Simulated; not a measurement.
The calculation used an electronic-structure code, DFT PBE, scalar-relativistic, plane waves, PAW. Settings: cutoff 420 eV, Γ-centred meshes spaced at most about 0.3 Å⁻¹, and about 0.25 Å⁻¹ or finer for metals (2π included), Gaussian smearing. No spin polarisation.

All energies are static (0 K, no zero-point motion).

Compare these two cells of Na2In2Sn3, each relaxed at this level.

A.

```yaml
crystal:
  lattice:
    - [6.30182, 0.00000, 0.00000]
    - [-3.15091, 5.45753, 0.00000]
    - [0.00000, 0.00000, 5.96004]
  atoms:
    - { symbol: Na, position: [0.33333, 0.66667, 0.50000] }
    - { symbol: Na, position: [0.66667, 0.33333, 0.50000] }
    - { symbol: In, position: [0.00000, 0.00000, 0.74699] }
    - { symbol: In, position: [0.00000, 0.00000, 0.25301] }
    - { symbol: Sn, position: [0.50000, 0.00000, 0.00000] }
    - { symbol: Sn, position: [0.00000, 0.50000, 0.00000] }
    - { symbol: Sn, position: [0.50000, 0.50000, 0.00000] }
```

B.

```yaml
crystal:
  lattice:
    - [3.16087, 1.82493, 6.08231]
    - [-3.16087, 1.82493, 6.08231]
    - [0.00000, -3.64986, 6.08231]
  atoms:
    - { symbol: Na, position: [0.40057, 0.40057, 0.40057] }
    - { symbol: Na, position: [0.60011, 0.60011, 0.60011] }
    - { symbol: In, position: [0.06544, 0.06544, 0.06544] }
    - { symbol: In, position: [0.76378, 0.76378, 0.76378] }
    - { symbol: Sn, position: [0.06964, 0.56502, 0.06964] }
    - { symbol: Sn, position: [0.06964, 0.06964, 0.56502] }
    - { symbol: Sn, position: [0.56502, 0.06964, 0.06964] }
```

Question: Which form is favoured at zero pressure, and by what margin per atom?

Answer: A is lower, by 21 meV/atom. A has space group P6/mmm (No. 191), 29.3 Å³/atom and no gap on its mesh; B has space group R3m (No. 160), 30.1 Å³/atom and no gap. Counting all near atoms (those within 1.25 times the shortest distance at each site; a plus sign parts nearer from farther groups; a slash parts the counts of unlike sites), A has Na 15, In 2+6, Sn 4+8 and B has Na 7+1/10+9, In 4+6/12+3, Sn 10. In A, Na is surrounded by 6 Sn at 3.49 Å, 3 Na at 3.64 Å and 6 In at 3.92 Å; In is surrounded by 2 In at 2.94–3.02 Å, 6 Sn at 3.49 Å and 6 Na at 3.92 Å; Sn is surrounded by 4 Sn at 3.15 Å, 4 Na at 3.49 Å and 4 In at 3.49 Å. In B, Na on its first site is surrounded by 3 Sn at 3.52 Å, 1 Na at 3.64 Å and 6 In at 3.65–3.69 Å; In on its first site has 6 Sn at 3.51–3.58 Å, 3 Na at 3.65 Å, 3 In at 3.70 Å and 3 Na at 4.37 Å; Sn has 1 In at 3.11 Å, 4 Sn at 3.13–3.19 Å, 2 Na at 3.21 Å, 2 In at 3.51–3.58 Å and 1 Na at 3.52 Å; 2 more sites not described. Both come from invented guesses. The lowest form computed isn't among them: it has space group P-4m2 (No. 115), 29.5 Å³/atom and lies 22 meV/atom below the best shown.

For metals, differences of a few meV/atom aren't resolved. Cells relaxed within their symmetry can be saddle points. Some types were kept out of the candidates beforehand, so the set may lack a known form.
